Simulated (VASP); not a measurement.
# Ta: free atom by spin multiplicity

Ta, atom in box, 1 atom in the cell. PBEsol, fixed spin multiplicity; PAW potentials Ta_pv (PBE set).

Vacuum (Å): 15.

## Input

INCAR.step1:
```
SYSTEM = Ta
  PREC = Accurate
  ENCUT = 700
  EDIFF = 1E-5
  NELM = 70
  ALGO = All
  ISMEAR = 0
  SIGMA = 0.002
  LREAL = .False.
  LASPH = .True.
  LMAXMIX = 4
  LORBIT = 11
  LWAVE = .False.
  LCHARG = .False.
  GGA = PS
  ISYM = 0
  ISPIN = 2
  NBANDS = 16
  NUPDOWN = 1
  MAGMOM = 1
```

INCAR.step2, as INCAR.step1 but for:
```
- NUPDOWN = 1
- MAGMOM = 1
+ NUPDOWN = 3
+ MAGMOM = 3
```

INCAR.step3 changes the same tags again: MAGMOM = 5; NUPDOWN = 5.

KPOINTS:
```
k-points
0
Gamma
  1 1 1
```

POSCAR:
```
Ta
1.0
   15.0000000000      0.0000000000      0.0000000000
    0.0000000000     15.3000000000      0.0000000000
    0.0000000000      0.0000000000     15.6000000000
Ta
1
Direct
    0.5000000000      0.5000000000      0.5000000000
```

Commands (each step's output is kept before the next begins):
```
cat potpaw_PBE.64/Ta_pv/POTCAR > POTCAR
cp INCAR.step1 INCAR
mpirun -np 4 vasp_gam > vasp.out
rm WAVECAR CHG
cp INCAR.step2 INCAR
mpirun -np 4 vasp_gam > vasp.out
rm WAVECAR CHG
cp INCAR.step3 INCAR
mpirun -np 4 vasp_gam > vasp.out
```

## Result

- Unpaired electrons plus one, at the lowest energy: 4
- Energy of the lowest multiplicity (eV, against VASP's reference atom): -3.62

Energy by multiplicity:

| Unpaired electrons plus one | Energy (eV) | Whole occupations |
|---|---|---|
| 2 | 0.470 | yes |
| 4 | 0.000 | yes |
| 6 | 0.372 | no |

Limits: A fixed number of unpaired electrons doesn't make a pure spin state.

VASP 6.6.1 took 913 s on 4 cores (Intel Xeon 6975P-C (Granite Rapids)), a shared host.
